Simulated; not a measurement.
# Sr3ScB3O9: B-11 NMR of the central transition

Cell: a structure deposited in the COD whose atoms were relaxed with PBE, the cell held.

```cif
data_Sr3ScB3O9
_symmetry_space_group_name_H-M 'R-3:H'
_symmetry_Int_Tables_number 148
_cell_length_a 12.1350
_cell_length_b 12.1350
_cell_length_c 9.1840
_cell_angle_alpha 90.000
_cell_angle_beta 90.000
_cell_angle_gamma 120.000
loop_
_atom_site_label
_atom_site_type_symbol
_atom_site_symmetry_multiplicity
_atom_site_Wyckoff_symbol
_atom_site_fract_x
_atom_site_fract_y
_atom_site_fract_z
Sr Sr 18 f 0.7070 0.8038 0.6419
Sc7 Sc 3 b 0.0000 0.0000 0.5000
Sc8 Sc 3 a 0.0000 0.0000 0.0000
B B 18 f 0.1936 0.1370 0.7667
O15 O 18 f 0.4889 0.7009 0.5277
O21 O 18 f 0.6718 0.5984 0.5189
O27 O 18 f 0.0528 0.1652 0.3807
```

One atom of each set is listed; the run and its k-mesh use a cell of 32 atoms with edges of 7.65, 7.65, 7.65 Å.

All values are calculated (DFT, r2SCAN, plane waves and PAW, scalar-relativistic, 500 eV cutoff, Γ-centred 3×3×3 k-points, Fermi–Dirac smearing 0.02 eV), not measured.

B-11 has I = 3/2 and Q = 40.59 mb (Pyykkö 2018); at 11.7 T its Larmor frequency is ν₀ = 159.9 MHz. Only the quadrupole interaction is simulated: positions count from each site's isotropic chemical shift, and J coupling is left out, as are shift anisotropy and dipolar coupling, which fast spinning averages.

Simulated pattern of one B site (fast magic-angle spinning, Gaussian broadening 0.07 kHz):

```
offset (kHz)  height
      -2.871       0
      -2.800       0
      -2.729       4
      -2.659       6
      -2.588       6
      -2.517       7
      -2.446       7
      -2.375       7
      -2.305       7
      -2.234       7
      -2.163       7
      -2.092       8
      -2.021       8
      -1.950       8
      -1.880      14
      -1.809      39
      -1.738      52
      -1.667      70
      -1.596      86
      -1.525      66
      -1.455      56
      -1.384      51
      -1.313      49
      -1.242      48
      -1.171      47
      -1.101      47
      -1.030      47
      -0.959      48
      -0.888      50
      -0.817      53
      -0.746      57
      -0.676      64
      -0.605      79
      -0.534     100
      -0.463      81
      -0.392      66
      -0.321      55
      -0.251      17
      -0.180       0
      -0.109       0
```

(1) Which |C_Q| and η does the pattern imply?

Answers

(1) The pattern spans 2.47 kHz before broadening and its centre of gravity is at -1.10 kHz, which fixes P_Q; the places of the horns and steps fix η. That gives P_Q = 2.65 MHz, |C_Q| = 2.64 MHz and η = 0.17. The sign of C_Q can't be read from the pattern.

At B V_zz stands upright on the plane through its three neighbours (within 1°).

The largest force is 0.4 eV/Å, so the atoms aren't at the calculated equilibrium and relaxing them would move these values.

Time and hardware: the run behind this (32 atoms in its input) took 77 s of wall time on one thread of Arm Neoverse V2. Launch command: `dft run input.yaml --threads 1 --pin off --max-ram 3072MiB --backend cpu --events-out ev --progress --plain --runs-dir out`. The host was shared, and the program was a development build.
